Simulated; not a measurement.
The calculation used DFT PBE, scalar-relativistic, plane waves, PAW. Settings: cutoff 420 eV, Γ-centred meshes spaced at most about 0.3 Å⁻¹, and about 0.25 Å⁻¹ or finer for metals (2π included), Gaussian smearing. No spin polarisation.

All energies are static (0 K, no zero-point motion).

Two relaxed structures of Cs3LaF2:

1.

```
Cs La F
1.0
     3.83878    0.00000    0.00000
     0.00000    3.83878    0.00000
     0.00000    0.00000   16.02840
Cs La F
3 1 2
Direct
  0.00000 0.00000 0.64525
  0.00000 0.00000 0.41171
  0.50000 0.50000 0.89422
  0.50000 0.50000 0.16695
  0.00000 0.00000 0.81911
  0.50000 0.50000 0.56275
```

2.

```
Cs La F
1.0
     8.46569    0.00000    0.00000
    -4.23284    7.33150    0.00000
     0.00000    0.00000    3.72048
Cs La F
3 1 2
Direct
  0.50000 0.00000 0.00000
  0.00000 0.50000 0.00000
  0.50000 0.50000 0.00000
  0.00000 0.00000 0.50000
  0.33333 0.66667 0.50000
  0.66667 0.33333 0.50000
```

Problem. Which form is favoured at zero pressure, and by what margin per atom?

Solution. Cell 1 is lower, by 85 meV/atom. Cell 1 has space group P4mm (No. 99), 39.4 Å³/atom and no gap on its mesh; cell 2 has space group P6/mmm (No. 191), 38.5 Å³/atom and no gap. Counting F atoms around Cs and La (those within 1.25 times the shortest such distance or 1.15 times the sum of covalent radii, 1.27 where that leaves under three; a plus sign parts nearer from farther groups; the shortest distance is added where it exceeds 1.18 times the sum of covalent radii; a slash parts the counts of unlike sites), cell 1 has Cs 4/4 from 3.6 Å/5, La 5+4 from 6.2 Å and cell 2 has Cs 4, La 6 from 4.9 Å. Both come from invented guesses.

Cells relaxed within their symmetry can be saddle points.
